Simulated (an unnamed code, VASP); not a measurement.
## Two plane-wave programs on Mn

INCAR

```
PREC = Accurate
ENCUT = 520
EDIFF = 1E-7
ISMEAR = -1
SIGMA = 0.1
LREAL = False
LASPH = True
NELM = 80
ALGO = Normal
ISIF = 2
LWAVE = False
LCHARG = False
GGA = B5
ALDAX = 1.0
AGGAX = 1.0
AGGAC = 1.0
ALDAC = 0.0
NBANDS = 20
```

Contents of KPOINTS:

```
regular mesh
0
Gamma
  12 12 12
```

The input POSCAR:

```
Mn
1.0
    0.0000000000      2.5412510507      2.5412510507
    2.5412510507      0.0000000000      2.5412510507
    2.5412510507      2.5412510507      0.0000000000
Mn
2
Direct
    0.1250000000      0.1250000000      0.1250000000
    0.8750000000      0.8750000000      0.8750000000
```

Input for the unnamed code:

```yaml
crystal:
  lattice:
    - [0.0, 2.5412510507, 2.5412510507]
    - [2.5412510507, 0.0, 2.5412510507]
    - [2.5412510507, 2.5412510507, 0.0]
  atoms:
    - { symbol: Mn, position: [0.125, 0.125, 0.125] }
    - { symbol: Mn, position: [0.875, 0.875, 0.875] }
hamiltonian:
  xc: blyp
  pseudopotentials:
    kind: paw
    paw:
      Mn: "pseudopotentials/Mn.paw"
basis:
  ecutwfc: 420
  fft_grid_basis: typed
kpoints:
  mp_grid: { grid: [12, 12, 12], shift: [0, 0, 0] }
magnetization:
  spin_polarized: false
scf:
  occupations: { method: fermi_dirac, width: 0.1 }
  lower_state_search: "off"
output:
  stress: true
```

Alike in both runs: task single point; functional BLYP; k mesh 12 × 12 × 12; occupations fermi-dirac, width 0.1 eV; no spin polarisation.

```csv
,VASP,unnamed code
version,VASP 6.6.1,unnamed code
potentials or method,"VASP PAW PBE potentials, release 64 (Mn_pv)","plane waves (420 eV) with PAW, scalar-relativistic"
plane-wave cutoff (eV),520,420
valence electrons in the cell,26,30
```

VASP gave:

- pressure (GPa): -4.3

Which values does the unnamed code return?

Pressure (GPa): -4.7.

The two sets of potentials don't hold the same shells in valence.

Caveats: the PAW data sets were made with another functional, which shifts forces and pressure a little (VASP); the run has no spin polarisation. Spin polarisation is off, so any magnetic state and its effect on volume and gap are missing.
